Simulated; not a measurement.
**Relaxing Li₂SnGe**

The calculation used an electronic-structure code, DFT PBE, scalar-relativistic, plane waves, PAW.

Li₂SnGe was placed on the chalcopyrite structure type (I-42d, No. 122), with Sn in place of Fe, Ge in place of Cu, Li in place of S, at a guessed volume.

Input of the last, converged step (default PAW datasets):

```yaml
crystal:
  lattice:
    - [-3.818251754, 3.818251754, 2.8584355448]
    - [3.818251754, -3.818251754, 2.8584355448]
    - [3.818251754, 3.818251754, -2.8584355448]
  atoms:
    - { symbol: Li, position: [0.375, 0.3496108095, 0.4746108095] }
    - { symbol: Li, position: [0.6503891905, 0.125, 0.0253891905] }
    - { symbol: Li, position: [0.875, 0.9003891905, 0.5253891905] }
    - { symbol: Li, position: [0.0996108095, 0.625, 0.9746108095] }
    - { symbol: Sn, position: [0.5, 0.5, 0.0] }
    - { symbol: Sn, position: [0.25, 0.75, 0.5] }
    - { symbol: Ge, position: [0.0, 0.0, 0.0] }
    - { symbol: Ge, position: [0.75, 0.25, 0.5] }
basis:
  ecutwfc: 420
kpoints:
  mp_grid: { grid: [8, 8, 8] }
hamiltonian:
  xc: pbe
scf:
  occupations: { method: gaussian, width: 0.1 }
output:
  forces: true
  stress: true
  eigenvalues: true
relax:
  adjacent_minimum: "off"
  f_tol: 0.01
  max_steps: 80
  cell: { stress_tol: 0.05 }
```

Launched as:

```bash
dft run input.yaml --threads 1 --pin off --max-ram 2560MiB --backend cpu --events-out ev --progress --plain --runs-dir out
```

The run took 3.9 min on 1 thread of Arm Neoverse V1, with other jobs on the host, peak memory 0.61 GiB.

The program printed at the end:

```
SCF converged after 6 iterations
Free energy (F): -21457.240671 eV
Harris-Foulkes:  -21457.240671 eV  (|F-HF|=1.09e-11)
Internal energy: -21457.222639 eV  (E = F + TS)
E sigma→0 (E₀):  -21457.231655 eV
Entropy (-TS):   -0.018031 eV (-2.254 meV/atom)
Fermi energy:    6.570844 eV
--- Per-component energies (eV) ---
  E_band       = -923.688342
  E_kinetic    = 678.940375
  E_local      = -7729.912037  (includes V_loc(G=0)·N_el)
  E_nonlocal   = 632.946901
  E_hartree    = 3620.829330
  E_xc         = -957.546183
  E_vxc        = -374.043566  (∫ρ·V_xc dr)
  E_paw        = -12388.546828  (= ΣΔE_a)
  E_vpaw       = -1373.279430  (= ΣTr[D̂ρ^β])
  E_aug_tail   = 0.000637  (compensation charges beyond the density's cutoff)
  E_ewald      = -5313.934834
  E_smearing   = -0.018031  (= −TS)
  E_closure    = 0.000000  (closes the sum)
  Σ components = -21457.240671   (vs F -21457.240671, Δ=0.00e0)
--- Forces (eV/Å), atoms counted from 1 ---
  atom   1  Li     0.00083581     0.00000000     0.00000000
  atom   2  Li     0.00000000    -0.00083581     0.00000000
  atom   3  Li    -0.00083581     0.00000000     0.00000000
  atom   4  Li     0.00000000     0.00083581     0.00000000
  atom   5  Sn     0.00000000     0.00000000     0.00000000
  atom   6  Sn     0.00000000     0.00000000     0.00000000
  atom   7  Ge     0.00000000     0.00000000     0.00000000
  atom   8  Ge     0.00000000     0.00000000     0.00000000
  max |Σ_I F_I| component: 3.10e-16 eV/Å
--- Stress (GPa, compression-positive) ---
       -0.005275       0.000000       0.000000
        0.000000      -0.005275       0.000000
        0.000000       0.000000       0.009579
  P = ⅓ Tr σ = -0.0003 GPa (-0.003 kbar)
--- Relaxed structure (4 steps of the walk, 4 accepted, 1 SCFs on fresh bases) ---
  F+E_penalty+E_count = -21457.24067073 eV   max|allowed force component| = 8.358e-4 eV/Å   (the final SCF, on the basis selected at the relaxed cell)
  cell:  # Å, volume = 164.1806 Å³
    - [-3.784301, 3.784301, 2.866095]
    - [3.784301, -3.784301, 2.866095]
    - [3.784301, 3.784301, -2.866095]
  atoms:
    - { symbol: Li, position: [0.375, 0.349993, 0.474993] }
    - { symbol: Li, position: [0.650007, 0.125, 0.025007] }
    - { symbol: Li, position: [0.875, 0.900007, 0.525007] }
    - { symbol: Li, position: [0.099993, 0.625000, 0.974993] }
    - { symbol: Sn, position: [0.500000, 0.500000, 0.000000] }
    - { symbol: Sn, position: [0.250000, 0.75, 0.500000] }
    - { symbol: Ge, position: [0.000000, 0.000000, 0.000000] }
    - { symbol: Ge, position: [0.75, 0.250000, 0.500000] }
```

Absolute energies hang on the potentials; compare differences alone.

The result has space group I-42d (No. 122). Li is coordinated by 2 Ge at 2.64 Å, 2 Li at 2.89 Å and 2 Sn at 2.90 Å (next Sn at 3.33 Å); Sn has 2 Ge at 2.87 Å, 4 Li at 2.90 Å and 4 Li at 3.33 Å; Ge has 4 Li at 2.64 Å and 2 Sn at 2.87 Å.

Against the elements it lies at -0.01 eV/atom. Formation energies are uncorrected and refer to the elements' standard structures at the same level.

For metals, differences of a few meV/atom aren't resolved.

Symmetry constrained the relaxation, so the result can be a saddle point.